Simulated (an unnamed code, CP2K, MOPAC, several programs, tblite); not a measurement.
Energy against volume for SrTe (CsCl type), at fixed shape and fractional coordinates, computed by several methods (PBE and r2SCAN, where shown, with plane waves in the unnamed code); the cell shown is that of r2SCAN. It is cubic, Pm-3m (No. 221); conventional cell a = 4.079 Å, 33.93 Å³ an atom. Around Sr lie 8 Te at 3.53 Å; around Te lie 8 Sr at 3.53 Å. The cell comes from a prototype generator: it can be a known phase or a hypothetical one. Spin polarisation is off. Energies count from each curve's lowest point; fits are third-order Birch-Murnaghan.

```
Sr Te
1.0
     4.07897    0.00000    0.00000
     0.00000    4.07897    0.00000
     0.00000    0.00000    4.07897
Sr Te
1 1
Direct
  0.00000 0.00000 0.00000
  0.50000 0.50000 0.50000
```

GFN2-xTB (tblite), on the shape of the cell shown, as a cluster of 16 atoms at the zone centre:
```tsv
V (Å³/atom)	E (meV/atom)
29.861	352.83
31.897	235.12
33.933	140.24
35.969	65.66
38.005	0.00
```
This method gives a far smaller gap than DFT in a full basis, or none.
The lowest point is an end point, so the minimum isn't bracketed.

r2SCAN, on the shape of its own relaxed cell:
```tsv
V (Å³/atom)	E (meV/atom)
31.897	16.06
32.915	3.77
33.933	0.00
34.951	3.52
35.969	13.26
```
V₀ = 33.92 Å³ an atom and B₀ = 38 GPa.

PM7 (MOPAC), on the shape of the cell shown, as a cluster of 16 atoms at the zone centre:
```csv
V (Å³/atom),E (meV/atom)
29.861,0.00
31.897,191.57
33.933,396.84
35.969,654.72
38.005,920.63
```
The lowest point is an end point, so the minimum isn't bracketed.

light PBE (260 eV, its own mesh), on the shape of the cell shown:
```csv
V (Å³/atom),E (meV/atom)
31.218,170.56
32.576,102.53
33.933,53.03
35.290,0.00
36.648,26.10
38.005,40.62
```
The points scatter about a smooth fit, as a low cutoff and a light mesh can make them, so no fit is quoted.

PBE/SZV (CP2K), on the shape of the cell shown:

| V (Å³/atom) | E (meV/atom) |
| --- | --- |
| 29.861 | 403.81 |
| 31.897 | 228.91 |
| 33.933 | 113.10 |
| 35.969 | 40.96 |
| 38.005 | 0.00 |

The lowest point is an end point, so the minimum isn't bracketed.

Spin-orbit coupling is left out, which matters wherever the heavy atoms make up the band edges.

Wall time of the runs, where recorded: PBE single point in the unnamed code (6 runs, 2 atoms), 0.33 to 0.5 s each on 2 threads; r2SCAN single point in the unnamed code (5 runs, 2 atoms), 2.3 to 2.8 s each on 2 threads. They ran on Arm Neoverse V2. Each time covers all that its run computed. The hosts were shared, and the unnamed code was a development build.
